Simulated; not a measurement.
Method: DFT PBE, scalar-relativistic, plane waves, PAW. All cells share a 420 eV cutoff and Γ-centred k meshes spaced about 0.3 Å⁻¹ or finer (0.25 for metals, 2π included). No spin polarisation.

A search over trial structures of La3NO2 gave this relaxed cell.

```cif
data_structure
_symmetry_space_group_name_H-M 'Immm'
_symmetry_Int_Tables_number 71
_cell_length_a 3.6800
_cell_length_b 5.2092
_cell_length_c 11.0561
_cell_angle_alpha 90.000
_cell_angle_beta 90.000
_cell_angle_gamma 90.000
_cell_volume 211.95
loop_
_atom_site_label
_atom_site_type_symbol
_atom_site_symmetry_multiplicity
_atom_site_Wyckoff_symbol
_atom_site_fract_x
_atom_site_fract_y
_atom_site_fract_z
_atom_site_occupancy
La1 La 2 d 0.00000 0.50000 0.00000 1
La2 La 4 j 0.00000 0.50000 0.66323 1
N1 N 2 a 0.00000 0.00000 0.00000 1
O1 O 4 i 0.00000 0.00000 0.66395 1
```

Q: Is it a true minimum?

A: As far as tested, yes. The phonons on a 2×2×2 q mesh of the computed 6-atom cell show no imaginary mode. (Phonon run: 10×10×10 k mesh, Gaussian smearing of 0.10 eV.) After random moves of the atoms it relaxes back. The optical modes at Γ run from 110 to 327 cm⁻¹, and the highest mode on the mesh lies at 344 cm⁻¹. La on a site of symmetry mmm is surrounded by 4 O at 2.58 Å and 2 N at 2.60 Å; La on a site of symmetry mm2 is surrounded by 2 N at 2.58 Å and 4 O at 2.60–2.65 Å; N has 6 La at 2.58–2.60 Å; O has 6 La at 2.58–2.65 Å. The phonon run warned that its eigensolver hadn't fully converged.

Phonons of metals hang on the k mesh and the smearing.

Wall time of the runs, where recorded: PBE cell relaxation (6 atoms), 70 s on one thread; PBE phonon run, 19 min on 3 threads. They ran on AMD EPYC 9R45 (Zen 5). Launch command of the longer: `dft run input.yaml --threads 3 --pin off --max-ram 7680MiB --backend cpu --events-out ev --progress --plain --runs-dir out`. The times give a sense of scale, and aren't a controlled comparison. The hosts were shared with other jobs. The program was a development build.
